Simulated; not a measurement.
## Mo2N: zone-centre modes

Level of theory: DFT PBE, scalar-relativistic, plane waves, PAW. Settings: 420 eV plane-wave cutoff, Γ-centred 16×16×12 mesh, Fermi-Dirac smearing of 0.15 eV. No spin polarisation. Phonons by linear response, acoustic sum rule imposed.

Equilibrium structure at this level:
```
Mo N
1.0
     2.97516    0.00000    0.00000
     0.00000    2.97516    0.00000
     0.00000    0.00000    4.17611
Mo N
2 1
Direct
  0.00000 0.00000 0.00000
  0.50000 0.50000 0.50000
  0.50000 0.50000 0.00000
```

The structure comes from a generated guess, relaxed at this level; another structure or a mixture of phases may lie lower. In a metal, frequencies depend on the k mesh and the smearing, soft modes most.

Optical modes at Γ:
```json
{"frequency (cm⁻¹)": "80", "degeneracy": "2"}
{"frequency (cm⁻¹)": "112", "degeneracy": "1"}
{"frequency (cm⁻¹)": "457", "degeneracy": "2"}
{"frequency (cm⁻¹)": "513", "degeneracy": "1"}
```

All 6 optical modes at Γ are real: no displacement of atoms at fixed cell lowers the energy to second order. Strains and modes at other wave vectors aren't tested by this run.

The PBE phonon run behind this took 4 min (wall time) on one thread of Arm Neoverse V2, with a peak memory of 1.5 GiB. Command: `dft run input.yaml --threads 1 --pin off --max-ram 3072MiB --backend cpu --events-out ev --progress --plain --runs-dir out`. The host was shared, and the program was a development build.
